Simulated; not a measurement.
AlIn3Sb4 as one 8-atom ordering (R3m) on the zincblende lattice was put through the program (plane waves). The cell was relaxed beforehand with r2SCAN.

Structure:
```cif
data_structure
_symmetry_space_group_name_H-M 'P 1'
_symmetry_Int_Tables_number 1
_cell_length_a 15.1488
_cell_length_b 15.1488
_cell_length_c 15.1488
_cell_angle_alpha 17.346
_cell_angle_beta 17.346
_cell_angle_gamma 17.346
_cell_volume 269.66
loop_
_atom_site_label
_atom_site_type_symbol
_atom_site_fract_x
_atom_site_fract_y
_atom_site_fract_z
_atom_site_occupancy
Al1 Al 0.99989 0.99989 0.99989 1
In1 In 0.25196 0.25196 0.25196 1
In2 In 0.50004 0.50004 0.50004 1
In3 In 0.74826 0.74826 0.74826 1
Sb1 Sb 0.31553 0.31553 0.31553 1
Sb2 Sb 0.56329 0.56329 0.56329 1
Sb3 Sb 0.81145 0.81145 0.81145 1
Sb4 Sb 0.05958 0.05958 0.05958 1
```

Output, abridged:
```
scf.n_extra_bands = 6 over 51 filled bands (N_el = 102.0): the run solves 57 bands
Pseudopotential: Al, paw, valence charge 3, recommended cutoff 420 eV (normal)
Pseudopotential: In, paw, valence charge 13, recommended cutoff 420 eV (normal)
Pseudopotential: Sb, paw, valence charge 15, recommended cutoff 420 eV (normal)
Functional definition: PBE
Crystal: 8 atoms, lattice volume = 269.665 Å³
Basis set: ecut = 420 eV, 5329 PW (Γ), FFT grids on a1−a3, a2−a3, a3
Bands: 57, of which v1, the nominal top of the filled ones, is band 51 counted from 1 (50 counted from 0)
Symmetry: 6 space group operations
Space group: R3m (ITA 160)
k-points: 32 of 216 (time reversal used)
preconditioner: auto → LDOS  [σ=0.020 eV  ℏωp=17.8 eV  β→1.0]
NSCF: frozen V_eff on 73 k-points
SCF converged after 9 iterations
Free energy (F): -43269.910043 eV
Internal energy: -43269.909517 eV  (E = F + TS)
E sigma→0 (E₀):  -43269.909780 eV
Entropy (-TS):   -0.000526 eV (-0.066 meV/atom)
Fermi energy:    6.861386 eV
--- Per-component energies (eV) ---
  E_band       = -1019.932549
  E_kinetic    = 1579.689836
  E_local      = -12219.520813
  E_nonlocal   = 2563.683784
  E_hartree    = 5333.709632
  E_xc         = -1237.545127
  E_vxc        = -709.576985
  E_paw        = -31238.831217
  E_vpaw       = -2901.627382
  E_ewald      = -8051.095681
  E_smearing   = -0.000526
--- Forces (eV/Å), atoms counted from 1 ---
  atom   1  Al      0.00000      0.00000    -0.03113
  atom   2  In      0.00000      0.00000      0.01639
  atom   3  In      0.00000      0.00000      0.01042
  atom   4  In      0.00000      0.00000      0.00120
  atom   5  Sb      0.00000      0.00000      0.05700
  atom   6  Sb      0.00000      0.00000    -0.01033
  atom   7  Sb      0.00000      0.00000    -0.00758
  atom   8  Sb      0.00000      0.00000    -0.03597
--- Stress (GPa, compression-positive) ---
        1.427927       0.000000       0.000000
        0.000000       1.427927       0.000000
        0.000000       0.000000       1.414845
  P = ⅓ Tr σ = 1.4236 GPa (14.236 kbar)
--- Band table (eV; the first three rows and the last of 32) ---
  k-point 0: bands = […, 6.1788, 6.3488, 6.3488, 6.7088, 6.8021, 6.8399, 6.8399, 7.3937, 7.7480, 7.9156, …]
  k-point 1: bands = […, 5.3111, 5.4953, 5.6839, 6.2215, 6.4429, 6.4591, 8.0250, 8.4054, 8.7748, 8.8698, …]
  k-point 2: bands = […, 4.8031, 4.9913, 5.0962, 5.7307, 5.7738, 5.8935, 8.0267, 8.1745, 8.4518, 8.6804, …]
  k-point 31: bands = […, 6.0752, 6.0752, 6.5508, 6.5508, 6.7189, 6.7189, 7.3310, 7.6615, 7.8450, 7.9303, …]
```

Task: What input produced it? Give the YAML, leaving the band path aside.

Result:
```yaml
crystal:
  # lattice and atoms as above
kpoints:
  mp_grid: { grid: [6, 6, 6] }
hamiltonian:
  xc: pbe
scf:
  occupations: { method: fermi_dirac, width: 0.02 }
  n_extra_bands: 6
output:
  forces: true
  stress: true
  eigenvalues: true
```
A single point prints forces and stress when the output block asks for them. This is the file that was run; thresholds and some counts can't be read off the log exactly.

With PBE the gap closes, the bands meeting at Γ.

Command: `dft run input.yaml --threads 4 --pin off --max-ram 6451MiB --backend cpu --events-out ev --progress --plain --runs-dir out`. It took 52 s on 4 threads of Arm Neoverse N1 (shared host); peak host memory 1 GiB.

The calculation is spin-unpolarised, and the structure need not be a phase that has been made.

No spin-orbit coupling is included; it can move band edges with weight on the heavy atoms by tenths of an eV.
